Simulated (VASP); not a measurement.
# NC3H9 in VASP: notebook

One molecule, NC3H9, is run at these levels: PBE+D3(BJ), PBE, RPBE; tasks: relaxation of the atoms, single point.

Program: VASP 6.6.1. These are calculated values, not measurements. Logs are shortened: lines on timing, memory, paths and dates and some standing lists are left out, and cuts for length are marked.

## (1) The structure

The cell holds a molecule in a box, 13 atoms: a = 14.163 Å, b = 14.663 Å, c = 15.163 Å, α = 90.00°, β = 90.00°, γ = 90.00°.

## (2) Relaxation of the atoms, PBE+D3(BJ)

Contents of INCAR:

```
ALGO     = Fast           # electronic algorithm
EDIFF    = 1E-6           # SCF threshold, eV
EDIFFG   = -0.03          # ionic threshold
ENCUT    = 400            # plane-wave cutoff, eV
GGA      = PE             # functional
IBRION   = 2              # ionic algorithm
ISIF     = 2              # what is computed and relaxed
ISMEAR   = 0              # smearing method
ISYM     = 0            
IVDW     = 12             # dispersion correction
LASPH    = T              # aspherical terms in the spheres
LCHARG   = F              # write CHGCAR
LREAL    = F              # projectors in reciprocal space
LWAVE    = F              # write WAVECAR
NELM     = 60             # most SCF steps
NSW      = 120            # ionic steps
PREC     = Accurate       # precision mode
SIGMA    = 0.01           # smearing width, eV
```

Contents of KPOINTS:

```
k-points
0
Gamma
  1 1 1
```

Contents of POSCAR:

```
H9C3N
1.0
   14.1625780950      0.0000000000      0.0000000000
    0.0000000000     14.6625780950      0.0000000000
    0.0000000000      0.0000000000     15.1625780950
N C H
1 3 9
Selective dynamics
Direct
    0.5260541939      0.4946725338      0.4822327704  F F F
    0.5353620399      0.4484333336      0.5661017533  T T T
    0.5299869203      0.5926762426      0.4928931698  T T T
    0.4409179618      0.4670180273      0.4367310670  T T T
    0.6019773386      0.4680511977      0.5965608183  T T T
    0.4775045208      0.4647058496      0.6121225818  T T T
    0.5360463187      0.3750507349      0.5549975333  T T T
    0.5966461196      0.6110863250      0.5239722702  T T T
    0.4717366013      0.6194358263      0.5335856274  T T T
    0.5267488575      0.6248416019      0.4282183631  T T T
    0.4424025503      0.3934803731      0.4267132982  T T T
    0.4384264349      0.5002401201      0.3725294860  T T T
    0.3761901423      0.4846383739      0.4733412614  T T T
```

Potentials or basis: VASP PAW PBE potentials, release 64 (N, C, H).

Started as:

```bash
cat potpaw_PBE.64/N/POTCAR potpaw_PBE.64/C/POTCAR potpaw_PBE.64/H/POTCAR > POTCAR
mpirun -np 1 vasp_gam > vasp.out
```

OUTCAR:

```text
EDIFF = 1E-6
   EDIFFG = -0.03
   ENCUT = 400
   GGA = PE
   IBRION = 2
   ISIF = 2
   ISMEAR = 0
   ISYM = 0
   IVDW = 12
   LASPH = T
   LREAL = F
   NELM = 60
   NSW = 120
   PREC = Accurate
 IVDW          = 12

 ion  position               nearest neighbor table
   1  0.526  0.495  0.482-   3 1.45   2 1.45   4 1.45
   2  0.535  0.448  0.566-   5 1.09   7 1.09   6 1.10   1 1.45
   3  0.530  0.593  0.493-  10 1.09   8 1.09   9 1.10   1 1.45
   4  0.441  0.467  0.437-  11 1.09  12 1.09  13 1.10   1 1.45
   5  0.602  0.468  0.597-   2 1.09
   6  0.478  0.465  0.612-   2 1.10
   7  0.536  0.375  0.555-   2 1.09
   8  0.597  0.611  0.524-   3 1.09
   9  0.472  0.619  0.534-   3 1.10
  10  0.527  0.625  0.428-   3 1.09
  11  0.442  0.393  0.427-   4 1.09
  12  0.438  0.500  0.373-   4 1.09
  13  0.376  0.485  0.473-   4 1.10

IMPORTANT INFORMATION: All symmetrisations will be switched off!
NOSYMM: (Re-)initialisation of all symmetry stuff for point group C_1.

----------------------------------------------------------------------------------------

                                     Primitive cell

  volume of cell :    3148.6596

  direct lattice vectors                    reciprocal lattice vectors
    14.162578095  0.000000000  0.000000000     0.070608613  0.000000000  0.000000000
     0.000000000 14.662578095  0.000000000     0.000000000  0.068200830  0.000000000
     0.000000000  0.000000000 15.162578095     0.000000000  0.000000000  0.065951845

  length of vectors
    14.162578095 14.662578095 15.162578095     0.070608613  0.068200830  0.065951845

  position of ions in fractional coordinates (direct lattice)
     0.526054194  0.494672534  0.482232770
     0.535362040  0.448433334  0.566101753
     0.529986920  0.592676243  0.492893170
     0.440917962  0.467018027  0.436731067
     0.601977339  0.468051198  0.596560818
     0.477504521  0.464705850  0.612122582
     0.536046319  0.375050735  0.554997533
     0.596646120  0.611086325  0.523972270
     0.471736601  0.619435826  0.533585627
     0.526748858  0.624841602  0.428218363
     0.442402550  0.393480373  0.426713298
     0.438426435  0.500240120  0.372529486
     0.376190142  0.484638374  0.473341261

  ion indices of the primitive-cell ions
   primitive index   ion index
                 1           1
                 2           2
                 3           3
                 4           4
                 5           5
                 6           6
                 7           7
                 8           8
                 9           9
                10          10
                11          11
                12          12
                13          13

----------------------------------------------------------------------------------------

 KPOINTS: k-points

Automatic generation of k-mesh.
 Grid dimensions read from file:
 generate k-points for:    1    1    1

 Generating k-lattice:

  Cartesian coordinates                     Fractional coordinates (reciprocal lattice)
     0.070608613  0.000000000  0.000000000     1.000000000  0.000000000  0.000000000
     0.000000000  0.068200830  0.000000000     0.000000000  1.000000000  0.000000000
     0.000000000  0.000000000  0.065951845     0.000000000  0.000000000  1.000000000

  Length of vectors
     0.070608613  0.068200830  0.065951845

  Shift w.r.t. Gamma in fractional coordinates (k-lattice)
     0.000000000  0.000000000  0.000000000

 Subroutine IBZKPT returns following result:
 ===========================================

 Found      1 irreducible k-points:

 Following reciprocal coordinates:
            Coordinates               Weight
  0.000000  0.000000  0.000000      1.000000
   k-points           NKPTS =      1   k-points in BZ     NKDIM =      1   number of bands    NBANDS=     20
   number of dos      NEDOS =    301   number of ions     NIONS =     13
   total plane-waves  NPLWV = 921600
   dimension x,y,z NGX =    96 NGY =   96 NGZ =  100
   dimension x,y,z NGXF=   192 NGYF=  192 NGZF=  200
   ions per type =               1   3   9
   NGX,Y,Z   is equivalent  to a cutoff of  11.27, 10.88, 10.96 a.u.
   NGXF,Y,Z  is equivalent  to a cutoff of  22.54, 21.77, 21.93 a.u.
 SYSTEM =  unknown system
   PREC   = accura    normal or accurate (medium, high low for compatibility)
   ISTART =      0    job   : 0-new  1-cont  2-samecut
   ICHARG =      2    charge: 1-file 2-atom 10-const
   ISPIN  =      1    spin polarized calculation?
   LNONCOLLINEAR =      F non collinear calculations
   LSORBIT =      F    spin-orbit coupling
   LASPH  =      T    aspherical Exc in radial PAW
   ENCUT  =  400.0 eV  29.40 Ry    5.42 a.u.  23.10 23.91 24.73*2*pi/ulx,y,z
   NELM   =     60;   NELMIN=  2; NELMDL= -5     # of ELM steps
   EDIFF  = 0.1E-05   stopping-criterion for ELM
   LREAL  =      F    real-space projection
   EDIFFG = -.3E-01   stopping-criterion for IOM
   NSW    =    120    number of steps for IOM
   IBRION =      2    ionic relax: 0-MD 1-quasi-New 2-CG
   NFREE  =      1    steps in history (QN), initial steepest desc. (CG)
   ISIF   =      2    stress and relaxation
   ISYM   =      0    0-nonsym 1-usesym 2-fastsym
   POTIM  = 0.5000    time-step for ionic-motion
   TEBEG  =    0.0;   TEEND  =   0.0 temperature during run
   PSTRESS=    0.0 pullay stress
   NELECT =      26.0000    total number of electrons
   NUPDOWN=      -1.0000    fix difference up-down
   EMIN   =  10.00;   EMAX   =-10.00  energy-range for DOS
   EFERMI =   0.00;   METHOD = LEGACY
   ISMEAR =     0;   SIGMA  =   0.01  broadening in eV -4-tet -1-fermi 0-gaus
   EFERMI_NEDOS =   21; number of points for ismear=-14 and -15
   IALGO  =     68    algorithm
   IMIX   =      4    mixing-type and parameters
     AMIX     =   0.40;   BMIX     =  1.00
     AMIX_MAG =   1.60;   BMIX_MAG =  1.00
  volume/ion in A,a.u.               =     242.20      1634.48
  Fermi-wavevector in a.u.,A,eV,Ry     =   0.330895  0.625302  1.489726  0.109492
  Thomas-Fermi vector in A             =   1.226590
   LORBIT       =      0    0 simple, 1 ext, 2 COOP (PROOUT), +10 PAW based schemes
   GGA     = PE    functional components
   LHFCALC =     F    Hartree Fock is set to
   AEXX    =    0.0000 exact exchange contribution
   IVDW    =    12    specifies the selected vdW correction
   LEPSILON=     F    determine dielectric tensor
   LRPA    =     F    only Hartree local field effects (RPA)
 conjugate gradient relaxation of ions
 non-spin polarized calculation
 RMM-DIIS sequential band-by-band and
 Gauss-broadening in eV      SIGMA  =   0.01
  energy-cutoff  :      400.00
  volume of cell :     3148.66
 maximum number of plane-waves:     28605
 NGX is ok and might be reduce to    96
   NGX = 47   NGY = 47   NGZ = 49

--------------------------------------- Ionic step        1  -------------------------------------------

 number of electron      25.9999994 magnetization

 Free energy of the ion-electron system (eV)
  ---------------------------------------------------
  ext. energy  EPLUGINS =         0.00000000
  ---------------------------------------------------
  free energy    TOTEN  =       -68.27243077 eV

  energy without entropy =      -68.27243077  energy(sigma->0) =      -68.27243077

------------------------ aborting loop because EDIFF is reached ----------------------------------------

 Edisp (eV)   -0.23286

 E8    (eV) :    -0.0629

  FORCE on cell =-STRESS in cart. coord.  units (eV):
  Direction    XX          YY          ZZ          XY          YZ          ZX
  --------------------------------------------------------------------------------------
  -------------------------------------------------------------------------------------
  Total       0.16935     0.41085     0.30719     0.09474    -0.06790     0.19522
  in kB       0.08617     0.20906     0.15631     0.04821    -0.03455     0.09934
  external pressure =        0.15 kB  Pullay stress =        0.00 kB
[... 389 lines left out ...]
  energy  without entropy=      -68.5295519898  energy(sigma->0) =      -68.52955199

--------------------------------------- Ionic step        9  -------------------------------------------

 number of electron      25.9999997 magnetization

 Free energy of the ion-electron system (eV)
  ---------------------------------------------------
  ext. energy  EPLUGINS =         0.00000000
  ---------------------------------------------------
  free energy    TOTEN  =       -68.29940543 eV

  energy without entropy =      -68.29940543  energy(sigma->0) =      -68.29940543

 E-fermi :  -4.6646     XC(G=0):  -0.5255

 val. band max:       -4.7253774641   @ k =   0.0000   0.0000   0.0000
 cond. band min:      -0.5193773783   @ k =   0.0000   0.0000   0.0000
 fundamental gap:      4.2060000858
 Fermi energy:        -4.6645838921

 k-point     1 :       0.0000    0.0000    0.0000
  band No.  band energies     occupation
      1     -22.8554      2.00000
      2     -17.2128      2.00000
      3     -17.2123      2.00000
      4     -14.2840      2.00000
      5     -11.2860      2.00000
      6     -11.2858      2.00000
[... 12 lines left out ...]
     19       0.5132      0.00000
     20       0.5889      0.00000
[... 42 lines left out ...]
  FREE ENERGIE OF THE ION-ELECTRON SYSTEM (eV)
  ---------------------------------------------------
  free  energy   TOTEN  =       -68.5306338735 eV

  energy  without entropy=      -68.5306338735  energy(sigma->0) =      -68.53063387

 reached required accuracy - stopping structural energy minimisation
```

It took 7.9 min on 1 thread of Intel Xeon 6975P-C (Granite Rapids), shared host; peak memory 1.8 GiB.

What came out:

```
Free energy                     : -68.5306 eV
Energy gained by relaxing       : 1.9 meV/atom
Ionic steps                     : 9
Gap between the frontier levels : 4.21 eV
Dispersion energy per atom      : -0.018 eV
```

The path:
```csv
step,energy change (eV),largest force (eV/Å),pressure (GPa)
1,0.0000,0.3918,0.02
2,0.0014,0.8019,-0.08
3,-0.0170,0.2745,-0.03
4,-0.0221,0.1028,-0.06
5,-0.0222,0.1110,-0.06
6,-0.0233,0.1116,-0.07
7,-0.0233,0.1016,-0.07
8,-0.0243,0.0756,-0.07
9,-0.0253,0.0839,-0.07
```

Final structure:
```
CELL_PARAMETERS angstrom
14.16258 0.00000 0.00000
0.00000 14.66258 0.00000
0.00000 0.00000 15.16258
ATOMIC_POSITIONS crystal
N 0.52605 0.49467 0.48223
C 0.53569 0.44811 0.56633
C 0.53029 0.59307 0.49276
C 0.44077 0.46679 0.43632
H 0.60268 0.46765 0.59784
H 0.47719 0.46451 0.61296
H 0.53617 0.37385 0.55591
H 0.59728 0.61244 0.52436
H 0.47138 0.62025 0.53392
H 0.52678 0.62631 0.42779
H 0.44139 0.39251 0.42607
H 0.43738 0.50019 0.37142
H 0.37522 0.48458 0.47328
```

Levels at points of the mesh, in eV from the valence-band top:
```csv
k point,band 11,band 12,band 13,band 14,band 15,band 16
"(0.00, 0.00, 0.00)",-3.83,-3.83,0.00,4.21,4.93,4.95
```

Caveat: the cutoff is under 1.25 times the usual one of these potentials, so pressure, stress and relaxed cells hold a basis-set (Pulay) error. A hybrid or GW would open this gap; PBE tends to underestimate it.

## (3) Single point, PBE

Contents of INCAR:

```
SYSTEM = H9C3N
PREC = Accurate
ENCUT = 400
EDIFF = 1E-6
ISMEAR = 0
SIGMA = 0.01
LREAL = .False.
LASPH = .True.
NELM = 60
ALGO = Fast
ISIF = 2
LWAVE = .False.
LCHARG = .False.
GGA = PE
NBANDS = 25
ISYM = 0
```

Contents of KPOINTS:

```
regular mesh
0
Gamma
  1 1 1
  0 0 0
```

Contents of POSCAR:

```
H9C3N                                   
1.0
   14.1625780950      0.0000000000      0.0000000000
    0.0000000000     14.6625780950      0.0000000000
    0.0000000000      0.0000000000     15.1625780950
  N               C               H             
     1     3     9
Selective dynamics
Direct
     0.5260541939000021    0.4946725337999993    0.4822327704000031   F   F   F
     0.5356906763227295    0.4481092199052452    0.5663280538847634   T   T   T
     0.5302852607865086    0.5930697352545042    0.4927571811501952   T   T   T
     0.4407747974257921    0.4667882655018530    0.4363170548085743   T   T   T
     0.6026775410487365    0.4676527885213381    0.5978353731992880   T   T   T
     0.4771910921737186    0.4645145860072392    0.6129608425051555   T   T   T
     0.5361744904903795    0.3738514586186378    0.5559147386305582   T   T   T
     0.5972772663279758    0.6124362291294196    0.5243603453421702   T   T   T
     0.4713777010938693    0.6202453094518900    0.5339157785927294   T   T   T
     0.5267759877659106    0.6263053439339074    0.4277864151037323   T   T   T
     0.4413916506507503    0.3925095703684799    0.4260729648864755   T   T   T
     0.4373802487576974    0.5001893564554395    0.3714232990078908   T   T   T
     0.3752168450090311    0.4845783875880764    0.4732818959353863   T   T   T
```

Potentials or basis: VASP PAW PBE potentials, release 64 (N, C, H).

Started as:

```bash
cat potpaw_PBE.64/N/POTCAR potpaw_PBE.64/C/POTCAR potpaw_PBE.64/H/POTCAR > POTCAR
mpirun -np 1 vasp_gam > vasp.out
```

It took 2.4 min on 1 thread of Intel Xeon 6975P-C (Granite Rapids), shared host; peak memory 1.5 GiB.

The run converged. Its results:

- Free energy: -68.2994 eV
- Largest force: 0.086 eV/Å
- Gap between the frontier levels: 4.21 eV

Forces in eV/Å, atoms in the order of the input:
```
N    0.067 -0.023 -0.048
C   -0.007 -0.006  0.019
C   -0.007  0.019  0.006
C   -0.021 -0.002 -0.002
H   -0.002 -0.008  0.000
H   -0.004 -0.006  0.020
H    0.005  0.005  0.006
H   -0.004  0.004 -0.006
H   -0.006  0.020  0.007
H    0.005  0.003  0.006
H   -0.003  0.006 -0.006
H   -0.002 -0.008  0.001
H   -0.021 -0.003 -0.004
```

Levels at points of the mesh, in eV from the valence-band top:
```csv
k point,band 9,band 10,band 11,band 12,band 13,band 14,band 15,band 16,band 17,band 18
"(0.00, 0.00, 0.00)",-4.57,-3.93,-3.83,-3.83,0.00,4.21,4.93,4.95,5.05,5.09
```

Caveat: the cutoff is under 1.25 times the usual one of these potentials, so pressure, stress and relaxed cells hold a basis-set (Pulay) error.

## (4) Single point, RPBE

INCAR, as its differences from that of step 3:

```diff
@@ -13,3 +13,3 @@
 LCHARG = .False.
-GGA = PE
+GGA = RP
 NBANDS = 25
```

KPOINTS is that of step 3.

POSCAR is that of step 3.

Started as:

```bash
cat potpaw_PBE.64/N/POTCAR potpaw_PBE.64/C/POTCAR potpaw_PBE.64/H/POTCAR > POTCAR
mpirun -np 1 vasp_gam > vasp.out
```

It took 2.3 min on 1 thread of Intel Xeon 6975P-C (Granite Rapids), shared host; peak memory 1.5 GiB.

Results (log left out):

- Free energy: -67.4828 eV
- Largest force: 0.300 eV/Å
- Gap between the frontier levels: 4.12 eV

Forces in eV/Å, atoms in the order of the input:
```
N    0.233 -0.081 -0.170
C    0.028 -0.133  0.241
C    0.014  0.275  0.027
C   -0.228 -0.080 -0.135
H    0.026 -0.012  0.025
H   -0.013 -0.018  0.060
H    0.012 -0.031  0.016
H    0.024  0.029  0.003
H   -0.016  0.059  0.019
H    0.010  0.032 -0.018
H   -0.014 -0.026 -0.022
H   -0.015 -0.004 -0.035
H   -0.062 -0.008 -0.012
```

Levels at points of the mesh, in eV from the valence-band top:
```
           k point  band 9  band 10  band 11  band 12  band 13  band 14  band 15  band 16  band 17  band 18
(0.00, 0.00, 0.00)   -4.56    -3.94    -3.82    -3.82     0.00     4.12     4.84     4.86     4.99     5.05
```

Caveat: the cutoff is under 1.25 times the usual one of these potentials, so pressure, stress and relaxed cells hold a basis-set (Pulay) error; the PAW data sets were made with another functional, which shifts forces and pressure a little.

## (5) Summary

```tsv
task	level	cell	atoms held fixed (from 0)	gap on the mesh (eV)	largest force (eV/Å)
relaxation of the atoms	PBE+D3(BJ)	atoms relaxed	[0]	4.21	-
single point	PBE	as given	-	4.21	0.09
single point	RPBE	as given	-	4.12	0.30
```

Alike in all rows: potentials or basis VASP PAW PBE potentials, release 64 (N, C, H); no spin polarisation; k mesh 1 × 1 × 1; cutoff (eV) 400; smearing gaussian 0.01 eV.

Caveats: the cutoff is under 1.25 times the usual one of these potentials, so pressure, stress and relaxed cells hold a basis-set (Pulay) error; the PAW data sets were made with another functional, which shifts forces and pressure a little (some runs).

Total energies depend on the potentials used, so only differences within one code and one set of settings carry meaning.
